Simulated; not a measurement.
A crystal relaxed with r2SCAN has space group Amm2 (No. 38) and a = 4.001 Å, b = 8.040 Å, c = 11.382 Å.

| atom | site | x | y | z |
| --- | --- | --- | --- | --- |
| Xx | 2a | 0.0000 | 0.5000 | 0.5014 |
| Xx | 4e | 0.5000 | 0.7502 | 0.2496 |
| Bi | 2a | 0.0000 | 0.5000 | 0.0009 |
| Ga | 2b | 0.5000 | 0.5000 | 0.3771 |
| Ga | 4d | 0.0000 | 0.7674 | 0.1329 |
| Ga | 2b | 0.5000 | 0.5000 | 0.8557 |

r2SCAN gives an indirect gap of 0.04 eV, from Σ₀–Γ (0.70 of the way from Σ₀) to Γ–Z (0.10 of the way from Γ); the least direct gap is 0.21 eV at Γ–S (0.30 of the way from Γ). (With 0.02 eV of smearing so small a gap leaves both edges partly filled, and it could close between the points sampled.) With HSE06 the gap is 0.07 eV and direct, at Γ. (This is within a few times the smearing of 0.02 eV, so the filling near the edges can be smeared.) With PBE the bands overlap by 0.17 eV (counted from 1, band 41 peaks at Σ₀–Γ (0.70 of the way from Σ₀) and band 42 bottoms out at Γ–Z (0.10 of the way from Γ)): no gap. Meshes: r2SCAN 6×4×4, HSE06 4×2×2, PBE 6×4×4.

Task: Which element is Xx?
A. P
B. Sb
C. As
D. N

Result: A. Xx is P: Ga4BiP3, ordered on the zincblende lattice (Amm2) with 8 atoms a cell. P has 4 Ga at 2.40–2.45 Å; P has 4 Ga at 2.34–2.48 Å; Bi has 4 Ga at 2.59–2.62 Å; Ga has 4 P at 2.45–2.48 Å; Ga has 3 P at 2.40–2.41 Å and 1 Bi at 2.62 Å; Ga has 2 P at 2.34 Å and 2 Bi at 2.59 Å.

All values are calculated for a non-magnetic cell, which may be hypothetical.

Spin-orbit coupling is left out; in compounds of Pb, Bi, Tl or Hg it can lower a gap by up to about 1 eV, split its edges or invert the bands.

Where bands overlap the cell is a metal at that level, and these k meshes limit energies, forces and stress. Overlaps of a few tenths of an eV in semilocal functionals can be an artefact that a hybrid or GW lifts.

Where an edge lies off the special points, it is a point of the mesh or the k point where a search put PBE's edge or least direct gap, reused for the other functionals, whose own edges may lie a little apart; PBE's own value is read along its path and can be a few hundredths of an eV high.

The meshes of the hybrids are coarse, so their gaps aren't converged to the digits shown.

Wall-clock times with 8 atoms in the input: r2SCAN single point, 20 s on 2 threads; PBE band structure, 27 s on 2 threads; PBE relaxation, 69 s on 2 threads; r2SCAN relaxation, 70 s on 2 threads; HSE06 single point, 1.7 min on one NVIDIA H100 GPU, with 2 threads. They ran on 2 threads of AMD EPYC 7R13 (Zen 3), plus one NVIDIA H100 GPU for one of the runs. This isn't a like-for-like benchmark. The hosts were shared, and the program was a development build.
